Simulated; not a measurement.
Input

```yaml
crystal:
  lattice:
    - [2.418678275, 0.0, 0.0]
    - [0.0, 2.418678275, 0.0]
    - [0.0, 0.0, 3.7087173565]
  atoms:
    - { symbol: Fe, position: [0.0, 1.0, 0.0], spin: 1.626 }
    - { symbol: Fe, position: [0.5, 0.5, 0.5], spin: -1.626 }
hamiltonian:
  xc: blyp
  pseudopotentials:
    kind: paw
    paw:
      Fe: "pseudopotentials/Fe.paw"
basis:
  ecutwfc: 420
  fft_grid_basis: typed
kpoints:
  mp_grid: { grid: [14, 14, 10], shift: [0, 0, 0] }
magnetization:
  spin_polarized: true
scf:
  occupations: { method: fermi_dirac, width: 0.05 }
  lower_state_search: "off"
output:
  stress: true
```

and its output:

```
Engine: dft, x86_64-unknown-linux-gnu
Pseudopotentials: kind: paw
Pseudopotential: Fe, paw, valence charge 16, recommended cutoff 420 eV (normal) 
Functional definition: BLYP
  parameter beta = 0.0042
  parameter a = 0.04918
  parameter b = 0.132
  parameter c = 0.2533
  parameter d = 0.349
  exchange = b88_x(beta = beta)
  correlation = lyp_c(a = a, b = b, c = c, d = d)
Crystal: 2 atoms, lattice volume = 21.696 Å³
Basis set: ecut = 420 eV, 413 PW (Γ), exchange–correlation on 36×36×50 points (8 copies of the dense FFT grid, shifted against one another)
Bands: 22, of which v1, the nominal top of the filled ones, is band 16 counted from 1 (15 counted from 0)
Symmetry: 16 space group operations
Space group: P4/mmm (ITA 123), of the structure as read, at distance tolerance 2.8e-5 Å
Magnetic group: BNS 123.350 (UNI 1010), of the structure as read, at distance tolerance 2.8e-5 Å
k-points: 216 of 1960
Non-local potential: Fe, projectors of the file, l = 0: 3, l = 1: 2, l = 2: 3, l = 3: 1
PAW form: soft (Blöchl's): semilocal exchange-correlation on the pseudo side does not see the compensation charge
PAW frozen core: Fe, regenerated for the run's functional, and the local potential with it (the file was generated under x = pbe(κ = 0.804, μ = 0.2195149727645171), c = pbe(β = 0.06672455060314922))
PAW one-centre angular grid: Fe, 590 points (default); XC on 64 Gauss nodes
Initial density: superposition of atomic densities (chi_scale 0.1, normalization cell)
Starting moments: Σ|m| = 3.252 μB on 2 of 2 sites
Starting magnetic order: antiferromagnet; a translation exchanges its spin sublattices: spin-degenerate at every k-point
Initial wavefunctions: pseudopotential atomic-orbital guess
Functional: x = b88, c = lyp
the translation (0.5, 0.5, 0.5) carries every atom to within crystal.symmetry.tolerance of an atom of its element with the starting moment reversed, but both spin channels are solved: the dense FFT box has an odd point count along it
iter 1 solved again at ethr=2.22e-3 eV; its pass at ethr=3.10e-3 eV (dr2=7.12e-1 eV) is discarded
SCF iter   1: F=—  HF=-8976.184566 eV  |F-HF|=—  |Δ(HF+E_count)|=         —  Δρ=4.31e-2 (↑4.31e-2 ↓4.31e-2)  dr2=7.12e-1  dr2_m=7.79e-2  M=0.000 μB ∫|m|=2.876 μB  β_m=0.30  ethr=2.22e-3  ⟨swp⟩=1.0  Hψ=48403  notcnv=0
SCF iter   2: F=—  HF=-8976.092481 eV  |F-HF|=—  |Δ(HF+E_count)|=   9.21e-2  Δρ=2.14e-2 (↑2.14e-2 ↓2.14e-2)  dr2=1.31e-1  dr2_m=3.82e-2  M=-0.000 μB ∫|m|=2.922 μB  β_m=1.00  ethr=2.22e-3  ⟨swp⟩=2.5  Hψ=13473  notcnv=0
SCF iter   3: F=—  HF=-8976.078646 eV  |F-HF|=—  |Δ(HF+E_count)|=   1.38e-2  Δρ=6.26e-3 (↑6.24e-3 ↓6.26e-3)  dr2=8.94e-3  dr2_m=3.81e-3  M=0.000 μB ∫|m|=2.981 μB  β_m=1.00  ethr=4.09e-4  ⟨swp⟩=2.4  Hψ=17375  notcnv=0
SCF iter   4: F=—  HF=-8976.078603 eV  |F-HF|=—  |Δ(HF+E_count)|=   4.27e-5  Δρ=3.41e-3 (↑3.41e-3 ↓3.17e-3)  dr2=3.06e-3  dr2_m=7.47e-4  M=-0.002 μB ∫|m|=3.007 μB  β_m=1.00  ethr=2.79e-5  ⟨swp⟩=2.4  Hψ=20280  notcnv=0  defer=20
SCF iter   5: F=—  HF=-8976.090435 eV  |F-HF|=—  |Δ(HF+E_count)|=   1.18e-2  Δρ=3.61e-3 (↑2.94e-3 ↓3.61e-3)  dr2=7.82e-3  dr2_m=3.25e-4  M=0.013 μB ∫|m|=3.019 μB  β_m=0.30  ethr=9.58e-6  ⟨swp⟩=1.7  Hψ=10598  notcnv=0  defer=20
Mixer restart at iter 5: flushing history
spin-set hold released at iteration 5 (site moments contracting): the magnetisation degrees of freedom join the quasi-Newton model from the next iteration; the mixer history was flushed
SCF iter   6: F=—  HF=-8976.110093 eV  |F-HF|=—  |Δ(HF+E_count)|=   1.97e-2  Δρ=1.72e-2 (↑1.72e-2 ↓1.64e-2)  dr2=2.59e-1  dr2_m=3.71e-3  M=-0.079 μB ∫|m|=3.021 μB  β_m=0.11  ethr=9.58e-6  ⟨swp⟩=2.5  Hψ=17844  notcnv=0  defer=23  recentre
SCF iter   7: F=—  HF=-8976.097888 eV  |F-HF|=—  |Δ(HF+E_count)|=   1.22e-2  Δρ=8.97e-3 (↑8.05e-3 ↓8.97e-3)  dr2=6.49e-2  dr2_m=1.19e-3  M=0.039 μB ∫|m|=3.021 μB  β_m=0.02  ethr=9.58e-6  ⟨swp⟩=2.4  Hψ=19175  notcnv=0  defer=29
SCF iter   8: F=—  HF=-8976.098258 eV  |F-HF|=—  |Δ(HF+E_count)|=   3.70e-4  Δρ=1.54e-3 (↑1.53e-3 ↓1.54e-3)  dr2=3.99e-4  dr2_m=2.63e-4  M=0.000 μB ∫|m|=3.024 μB  β_m=0.05  ethr=9.58e-6  ⟨swp⟩=1.8  Hψ=13460  notcnv=0  defer=29
SCF iter   9: F=—  HF=-8976.104589 eV  |F-HF|=—  |Δ(HF+E_count)|=   6.33e-3  Δρ=1.40e-3 (↑1.40e-3 ↓1.34e-3)  dr2=3.90e-5  dr2_m=3.33e-4  M=-0.000 μB ∫|m|=3.029 μB  β_m=0.08  ethr=1.25e-6  ⟨swp⟩=2.0  Hψ=16404  notcnv=0  defer=29
SCF iter  10: F=—  HF=-8976.110761 eV  |F-HF|=—  |Δ(HF+E_count)|=   6.17e-3  Δρ=1.59e-3 (↑1.50e-3 ↓1.59e-3)  dr2=5.07e-5  dr2_m=4.48e-4  M=0.000 μB ∫|m|=3.042 μB  β_m=0.36  ethr=1.22e-7  ⟨swp⟩=2.6  Hψ=18469  notcnv=0  defer=29
SCF iter  11: F=—  HF=-8976.111123 eV  |F-HF|=—  |Δ(HF+E_count)|=   3.63e-4  Δρ=1.23e-3 (↑1.21e-3 ↓1.23e-3)  dr2=4.42e-5  dr2_m=2.76e-4  M=-0.000 μB ∫|m|=3.049 μB  β_m=0.68  ethr=1.22e-7  ⟨swp⟩=2.0  Hψ=14170  notcnv=0  defer=26
SCF iter  12: F=—  HF=-8976.111344 eV  |F-HF|=—  |Δ(HF+E_count)|=   2.20e-4  Δρ=6.73e-4 (↑6.62e-4 ↓6.73e-4)  dr2=6.52e-5  dr2_m=6.45e-5  M=-0.000 μB ∫|m|=3.067 μB  β_m=0.84  ethr=1.22e-7  ⟨swp⟩=2.0  Hψ=16501  notcnv=0  defer=26
SCF iter  13: F=—  HF=-8976.111356 eV  |F-HF|=—  |Δ(HF+E_count)|=   1.22e-5  Δρ=1.70e-4 (↑1.32e-4 ↓1.70e-4)  dr2=7.49e-6  dr2_m=1.95e-6  M=0.000 μB ∫|m|=3.075 μB  β_m=0.86  ethr=1.22e-7  ⟨swp⟩=2.0  Hψ=15181  notcnv=0  defer=26
SCF iter  14: F=—  HF=-8976.111357 eV  |F-HF|=—  |Δ(HF+E_count)|=   6.55e-7  Δρ=3.21e-5 (↑2.29e-5 ↓3.21e-5)  dr2=7.15e-8  dr2_m=1.14e-7  M=-0.000 μB ∫|m|=3.077 μB  β_m=0.93  ethr=3.13e-10  ⟨swp⟩=3.3  Hψ=37511  notcnv=0
SCF iter  15: F=—  HF=-8976.111357 eV  |F-HF|=—  |Δ(HF+E_count)|=   1.40e-7  Δρ=1.88e-5 (↑1.88e-5 ↓1.42e-5)  dr2=1.43e-7  dr2_m=1.75e-8  M=0.000 μB ∫|m|=3.077 μB  β_m=0.84  ethr=2.24e-10  ⟨swp⟩=4.0  Hψ=29547  notcnv=0
SCF iter  16: F=—  HF=-8976.111357 eV  |F-HF|=—  |Δ(HF+E_count)|=   1.10e-8  Δρ=2.63e-5 (↑2.46e-5 ↓2.63e-5)  dr2=5.40e-7  dr2_m=1.22e-8  M=0.000 μB ∫|m|=3.077 μB  β_m=0.65  ethr=2.24e-10  ⟨swp⟩=2.2  Hψ=13908  notcnv=0  defer=29  recentre
SCF iter  17: F=—  HF=-8976.111357 eV  |F-HF|=—  |Δ(HF+E_count)|=   1.22e-8  Δρ=1.61e-5 (↑1.61e-5 ↓1.61e-5)  dr2=2.31e-7  dr2_m=4.83e-9  M=-0.000 μB ∫|m|=3.077 μB  β_m=0.54  ethr=2.24e-10  ⟨swp⟩=2.3  Hψ=12234  notcnv=0  defer=29
SCF iter  18: F=-8976.111357 eV  HF=-8976.111357 eV  |F-HF|=3.85e-8  |Δ(HF+E_count)|=   5.40e-9  Δρ=6.99e-6 (↑6.66e-6 ↓6.99e-6)  dr2=3.99e-8  dr2_m=9.29e-10  M=-0.000 μB ∫|m|=3.077 μB  ethr=2.24e-10  ⟨swp⟩=3.0  Hψ=22040  notcnv=0
SCF 1 converged in 18 iterations: F = -8976.111357 eV  dr2 = 3.99e-8
SCF converged after 18 iterations
Magnetization: -0.0000 μB (16.0000 up, 16.0000 down)
Absolute magnetization: 3.0773 μB (∫|ρ↑−ρ↓|, with the PAW one-centre terms)
Spin contamination: 1.1119 ħ² per cell (⟨S²⟩ above its minimum at these occupations)
Per-site moments (μB) at R_I (Å): [(1.4817355680153568, 0.9977047884375), (-1.481779504023478, 0.9977047884375)]
Free energy (F): -8976.111357 eV
Harris-Foulkes:  -8976.111357 eV  (|F-HF|=3.85e-8)
Internal energy: -8976.090623 eV  (E = F + TS)
E sigma→0 (E₀):  -8976.100990 eV
Entropy (-TS):   -0.020733 eV (-10.367 meV/atom)
Fermi energy:    20.226033 eV
--- Per-component energies (eV) ---
  E_band       = -378.924776
  E_kinetic    = 706.706024
  E_local      = -4016.327782  (includes V_loc(G=0)·N_el)
  E_nonlocal   = 428.940225
  E_hartree    = 1697.241133
  E_xc         = -233.782103
  E_vxc        = -300.506617  (∫ρ·V_xc dr)
  E_paw        = -2749.972885  (= ΣΔE_a)
  E_vpaw       = -592.220033  (= ΣTr[D̂ρ^β])
  E_aug_tail   = 0.001615  (compensation charges beyond the density's cutoff)
  E_ewald      = -4808.916750
  E_core_change = 0.019898  (= ΣΔE_core)
  E_smearing   = -0.020733  (= −TS)
  E_closure    = 0.000000  (closes the sum)
  Σ components = -8976.111357   (vs F -8976.111357, Δ=0.00e0)
--- Stress (GPa, compression-positive) ---
        8.693410       0.000000       0.000000
        0.000000       8.693410       0.000000
        0.000000       0.000000       5.457644
  P = ⅓ Tr σ = 7.6148 GPa (76.148 kbar)
```

Run time: the BLYP equation of state behind this (2 atoms in its input) needed 6.5 s (wall time) on 2 threads of Intel Xeon 6975P-C (Granite Rapids). The host was shared, and the program was a development build.
